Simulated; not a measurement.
# CdIn₂O₂: a bulk modulus from differences

The cell was found from a structure generator's guess, not taken from experiment.

Theory: DFT PBE, scalar-relativistic, plane waves, PAW. Cutoff 420 eV, Γ-centred 12×12×4 mesh (5-atom cell), Gaussian smearing of 0.10 eV, no spin polarisation.

```yaml
crystal:
  lattice:
    - [3.63994, 0.00000, 0.00000]
    - [-1.81997, 3.15228, 0.00000]
    - [0.00000, 0.00000, 7.85607]
  atoms:
    - { symbol: Cd, position: [0.00000, 0.00000, 0.00000] }
    - { symbol: In, position: [0.33333, 0.66667, 0.31115] }
    - { symbol: In, position: [0.66667, 0.33333, 0.68885] }
    - { symbol: O, position: [0.33333, 0.66667, 0.61146] }
    - { symbol: O, position: [0.66667, 0.33333, 0.38854] }
```

The cell was set to several volumes, with shape and atoms relaxed at each where symmetry leaves them free. Pressure is positive in compression, and energies count from the lowest row. No row has a gap on its mesh.

```csv
row,V (Å³/atom),P (GPa),ΔE (meV/atom)
1,15.865,11.22,65.2
2,16.406,7.51,33.8
3,16.947,?,?
4,17.487,1.98,3.3
5,18.028,0.02,0.0
6,18.569,-1.67,2.9
7,19.110,-2.98,10.8
8,19.831,-4.19,27.3
```

Task: Find B = −V·ΔP/ΔV from rows 4 and 6 and from rows 1 and 2, and from the two its slope B′ and its value B0 at zero pressure.

Result: Rows 4 and 6 give −(17.487 + 18.569)/2 × (-1.67 − (1.98))/(18.569 − 17.487) = 60.8 GPa at a mean pressure of 0.16 GPa. Rows 1 and 2 give −(15.865 + 16.406)/2 × (7.51 − (11.22))/(16.406 − 15.865) = 110.7 GPa at a mean pressure of 9.37 GPa. So B′ = (110.7 − 60.8)/(9.37 − (0.16)) = 5.42 and B0 = 60.8 − 5.42 × (0.16) = 59.9 GPa. A third-order Birch–Murnaghan fit to all the energies gives B0 = 60.2 GPa and B′ = 6.0.

Task: Estimate the pressure and energy of row 3.

Result: From row 5, V0 = 18.028 × (1 + (0.02)/59.9) = 18.034 Å³/atom. Murnaghan's form P = (B0/B′)·[(V0/V)^B′ − 1] gives (59.9/5.42) × [(18.034/16.947)^5.42 − 1] = 4.43 GPa; the computed pressure is 4.45 GPa, so the estimate is off by -0.02 GPa. The work of compression from row 4, with the mean of the two pressures, gives ΔE = 3.3 + (4.43 + 1.98)/2 × (17.487 − 16.947)/160.2 × 1000 = 14.1 meV/atom (1 eV/Å³ = 160.2 GPa); the computed value is 13.9 meV/atom.

All volumes keep the k mesh of the relaxed cell. A later test with randomly moved atoms came back to the same energy, though modes that don't fit the test's cell weren't probed.

Wall times with 5 atoms in the input, where recorded: PBE fixed-volume relaxation (7 runs), 50 to 62 s each; PBE cell relaxation (2 runs), 30 to 96 s each. They ran on one thread of Arm Neoverse V2. Launch command: `dft run input.yaml --threads 1 --pin off --max-ram 2560MiB --backend cpu --events-out ev --progress --plain --runs-dir out`. Each time covers all that its run computed. The hosts were shared, and the program was a development build.
